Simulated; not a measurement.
## CuO: reading a single point

```
Cu O
1.0
     2.28317    2.28317    0.00000
    -2.28317    2.28317    0.00000
     0.00000    0.00000    4.56634
Cu O
2 2
Direct
  0.00000 0.00000 0.00000
  0.50000 0.50000 0.50000
  0.50000 0.00000 0.25000
  0.00000 0.50000 0.75000
```

Method: PBE, with U_eff = 4.04 eV on Cu d (all-electron-ortho-atomic projectors), collinear spin; PAW, plane waves to 420 eV, 7×7×5 Γ-centred mesh, fermi-dirac occupations (width 0.0368 eV), atoms fixed.

Magnetic state (reached from a saved solution, and it need not be the lowest): Cu1 up, Cu2 up, O3 up, O4 up.

Describe some of the short contacts.

Cu–O at 1.98 Å: least valence density 0.60 e/Å³ and ELF 0.18 there. These are pseudo-fields; inside the PAW spheres they differ from the all-electron ones.

Is the cell too large or too small?

The pressure is -0.7 GPa (compression positive), so with the atoms held at these fractions the cell would first shrink.

How large are the moments?

Cu1 +0.40, Cu2 +0.40, O3 +0.36, O4 +0.36 μB of spin moment in Bader basins; net size 1.51 μB a cell.

Is there a gap?

It is a metal, with about 3.9 states/eV a cell as the mean within 0.25 eV of the Fermi level, mostly O p (50 %) and Cu d (47 %).

How is the charge shared?

Bader charges in e: Cu +0.95, O -0.95. In the mean Cu gives up most and O takes most.

Origin: a known structure type with other elements, at an estimated volume, so it need not be a known compound.

Run time: the run behind this (4 atoms in its input) took 4.7 min of wall time on one thread (processor not recorded). Launch command: `dft run input.yaml --threads 1 --pin off --max-ram 2560MiB --backend cpu --events-out ev --progress --plain --runs-dir out`. The program was a development build.
